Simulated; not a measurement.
Theory: DFT PBE, scalar-relativistic, plane waves, PAW. Settings: cutoff 420 eV, Γ-centred meshes spaced at most about 0.3 Å⁻¹, and about 0.25 Å⁻¹ or finer for metals (2π included), Gaussian smearing. Collinear spin in cells that started with moments and kept them past the coarse steps, no spin elsewhere.

Each of these unrelaxed guesses is relaxed in cell and atoms within its symmetry. A guess keeps its type if space group and coordination stay and the shape of the cell changes little (axis ratios within about 15 %, angles within 6°); the volume may change.

1. Zr2NbC3

```cif
data_structure
_symmetry_space_group_name_H-M 'Cmmm'
_symmetry_Int_Tables_number 65
_cell_length_a 4.8838
_cell_length_b 8.7893
_cell_length_c 4.0303
_cell_angle_alpha 90.000
_cell_angle_beta 90.000
_cell_angle_gamma 90.000
_cell_volume 173.00
loop_
_atom_site_label
_atom_site_type_symbol
_atom_site_symmetry_multiplicity
_atom_site_Wyckoff_symbol
_atom_site_fract_x
_atom_site_fract_y
_atom_site_fract_z
_atom_site_occupancy
Zr1 Zr 4 f 0.75000 0.25000 0.50000 1
Nb1 Nb 2 a 0.00000 0.00000 0.00000 1
C1 C 4 i 0.00000 0.32204 0.00000 1
C2 C 2 c 0.50000 0.00000 0.50000 1
```

2. ZnSeS

```cif
data_structure
_symmetry_space_group_name_H-M 'P-6m2'
_symmetry_Int_Tables_number 187
_cell_length_a 4.3425
_cell_length_b 4.3425
_cell_length_c 4.2991
_cell_angle_alpha 90.000
_cell_angle_beta 90.000
_cell_angle_gamma 120.000
_cell_volume 70.21
loop_
_atom_site_label
_atom_site_type_symbol
_atom_site_symmetry_multiplicity
_atom_site_Wyckoff_symbol
_atom_site_fract_x
_atom_site_fract_y
_atom_site_fract_z
_atom_site_occupancy
Zn1 Zn 1 f 0.66667 0.33333 0.50000 1
Se1 Se 1 d 0.33333 0.66667 0.50000 1
S1 S 1 a 0.00000 0.00000 0.00000 1
```

3. CrSi6Mo2 (collinear spin from parallel moments)

```cif
data_structure
_symmetry_space_group_name_H-M 'C222'
_symmetry_Int_Tables_number 21
_cell_length_a 4.8162
_cell_length_b 8.3419
_cell_length_c 6.9109
_cell_angle_alpha 90.000
_cell_angle_beta 90.000
_cell_angle_gamma 90.000
_cell_volume 277.66
loop_
_atom_site_label
_atom_site_type_symbol
_atom_site_symmetry_multiplicity
_atom_site_Wyckoff_symbol
_atom_site_fract_x
_atom_site_fract_y
_atom_site_fract_z
_atom_site_occupancy
Cr1 Cr 2 c 0.50000 0.00000 0.50000 1
Si1 Si 8 l 0.24581 0.08194 0.16667 1
Si2 Si 4 h 0.00000 0.16387 0.50000 1
Mo1 Mo 4 k 0.25000 0.25000 0.83333 1
```

4. Be3Cd2S

```cif
data_structure
_symmetry_space_group_name_H-M 'P-3m1'
_symmetry_Int_Tables_number 164
_cell_length_a 5.2575
_cell_length_b 5.2575
_cell_length_c 4.7025
_cell_angle_alpha 90.000
_cell_angle_beta 90.000
_cell_angle_gamma 120.000
_cell_volume 112.57
loop_
_atom_site_label
_atom_site_type_symbol
_atom_site_symmetry_multiplicity
_atom_site_Wyckoff_symbol
_atom_site_fract_x
_atom_site_fract_y
_atom_site_fract_z
_atom_site_occupancy
Be1 Be 3 e 0.50000 0.00000 0.00000 1
Cd1 Cd 2 d 0.33333 0.66667 0.27000 1
S1 S 1 a 0.00000 0.00000 0.00000 1
```

5. NaB4

```cif
data_structure
_symmetry_space_group_name_H-M 'Ccce:1'
_symmetry_Int_Tables_number 68
_cell_length_a 4.7617
_cell_length_b 8.4603
_cell_length_c 4.7224
_cell_angle_alpha 90.000
_cell_angle_beta 90.000
_cell_angle_gamma 90.000
_cell_volume 190.24
loop_
_atom_site_label
_atom_site_type_symbol
_atom_site_symmetry_multiplicity
_atom_site_Wyckoff_symbol
_atom_site_fract_x
_atom_site_fract_y
_atom_site_fract_z
_atom_site_occupancy
Na1 Na 4 b 0.50000 0.00000 0.00000 1
B1 B 16 i 0.33123 0.37331 0.83010 1
```

6. ZrSi4Ru (collinear spin from parallel moments)

```cif
data_structure
_symmetry_space_group_name_H-M 'F-43m'
_symmetry_Int_Tables_number 216
_cell_length_a 7.2732
_cell_length_b 7.2732
_cell_length_c 7.2732
_cell_angle_alpha 90.000
_cell_angle_beta 90.000
_cell_angle_gamma 90.000
_cell_volume 384.75
loop_
_atom_site_label
_atom_site_type_symbol
_atom_site_symmetry_multiplicity
_atom_site_Wyckoff_symbol
_atom_site_fract_x
_atom_site_fract_y
_atom_site_fract_z
_atom_site_occupancy
Zr1 Zr 4 c 0.25000 0.25000 0.25000 1
Si1 Si 16 e 0.87498 0.37498 0.12502 1
Ru1 Ru 4 a 0.00000 0.00000 0.00000 1
```

Question: Which guesses survive the relaxation?

Answer: Guesses 2, 3 and 6 keep their type.

```
guess  kept  start group  end group  V start (Å³/atom)  V end  b/a and c/a, end over start  nearest neighbours start  nearest neighbours end
    1    no         Cmmm       Cmmm               14.4   13.6                   0.60, 0.60          C 8, Nb 18, Zr 8       C 3/8, Nb 2, Zr 6
    2   yes        P-6m2      P-6m2               23.4   20.4                   1.00, 0.95          S 12, Se 3, Zn 3        S 12, Se 3, Zn 3
    3   yes         C222       C222               15.4   13.0                   1.01, 1.00       Cr 10, Mo 10, Si 10     Cr 10, Mo 10, Si 10
    4    no        P-3m1     P6/mmm               18.8   15.3                            -           Be 2, Cd 3, S 6        Be 10, Cd 9, S 6
    5    no         Ccce       Ccce                9.5   12.5                   0.95, 0.73                 B 4, Na 8               B 3, Na 8
    6   yes        F-43m      F-43m               16.0   14.5                   1.00, 1.00        Ru 16, Si 6, Zr 16      Ru 16, Si 6, Zr 16
```

Neighbours count within 15 % of an atom's shortest distance; end groups are read at 0.02 Å (0.05 Å in metals).

No dispersion correction is applied, so the spacing and binding between layers, chains or molecules are poorly described (ZnSeS P-6m2). A magnetic state wasn't ruled out in cells without spin, among them ZnSeS P-6m2. Trial moments died out on the coarse mesh in CrSi6Mo2 C222; another magnetic start might hold. Cells relaxed within their symmetry can be saddle points.

In counts of neighbours, a slash parts the counts of unlike sites.

Wall time of the runs, where recorded: PBE single point (9 atoms), 32 s on 4 threads; PBE cell relaxation (6 runs, 3 to 10 atoms), 65 s to 8.2 min each on 1 to 4 threads. They ran on various Arm Neoverse and Intel Xeon processors. Launch command of the longest: `dft run input.yaml --threads 1 --pin off --max-ram 2560MiB --backend cpu --events-out ev --progress --plain --runs-dir out`. The times give a sense of scale, and aren't a controlled comparison. The hosts were shared, so the times are rough. The program was a development build.
